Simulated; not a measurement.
Level of theory: DFT PBE, scalar-relativistic, plane waves, PAW. Settings: cutoff 420 eV, Γ-centred meshes spaced at most about 0.3 Å⁻¹, and about 0.25 Å⁻¹ or finer for metals (2π included), Gaussian smearing. No spin polarisation.

Each guess is relaxed in cell and atoms at zero pressure, on a coarse mesh first where it starts far from rest and then on a converged one. The steps can't lower the symmetry of the start, but it can rise. Energies are static (0 K, no zero-point motion).

Two unrelaxed guesses for ScIn3Rh:

A.

```xyz
5
Lattice="4.9251 0.0000 0.0000 0.0000 4.9251 0.0000 0.0000 0.0000 4.9251" Properties=species:S:1:pos:R:3 pbc="T T T"
Sc    2.4625    2.4625    2.4625
In    2.4625    0.0000    0.0000
In    0.0000    2.4625    0.0000
In    0.0000    0.0000    2.4625
Rh    0.0000    0.0000    0.0000
```

B.

```xyz
5
Lattice="5.7725 0.0000 0.0000 -2.8863 4.9992 0.0000 0.0000 0.0000 4.4992" Properties=species:S:1:pos:R:3 pbc="T T T"
Sc    0.0000    0.0000    0.0000
In    2.4365    0.0000    2.2496
In   -1.2183    2.1101    2.2496
In    1.6680    2.8891    2.2496
Rh    0.0000    0.0000    2.2496
```

Task: Which guess leads to the lower structure, and by how much?

Result: A ends lower, by 35 meV/atom. A: Pm-3m at 23.9 Å³/atom → Pm-3m (antiperovskite type) at 25.9 Å³/atom; B: P-62m at 26.0 Å³/atom → P6/mmm at 27.6 Å³/atom. Counting all near atoms (those within 1.25 times the shortest distance at each site; a plus sign parts nearer from farther groups), the end of A has Sc 12+8, In 2, Rh 6 and the end of B has Sc 2, In 6, Rh 2+6. End of A. Conventional cell: a = 5.062 Å. Sc is surrounded by 12 In at 3.58 Å; In is surrounded by 2 Rh at 2.53 Å, 4 Sc at 3.58 Å and 8 In at 3.58 Å; around Rh lie 6 In at 2.53 Å. End of B. Conventional cell: a = 5.736 Å, c = 4.852 Å. Around Sc lie 2 Rh at 2.43 Å; In has 2 Rh at 2.87 Å and 4 In at 2.87 Å; Rh is surrounded by 2 Sc at 2.43 Å and 6 In at 2.87 Å.

Cells without such a test can be saddle points. Shaken at random and relaxed again, the end of A falls into a cell with space group C2 (No. 5), 0.36 eV/atom lower and the lowest form computed, so it is a saddle point or a shallow minimum. Some candidate types were left out of the draw beforehand, so a known form may be missing.
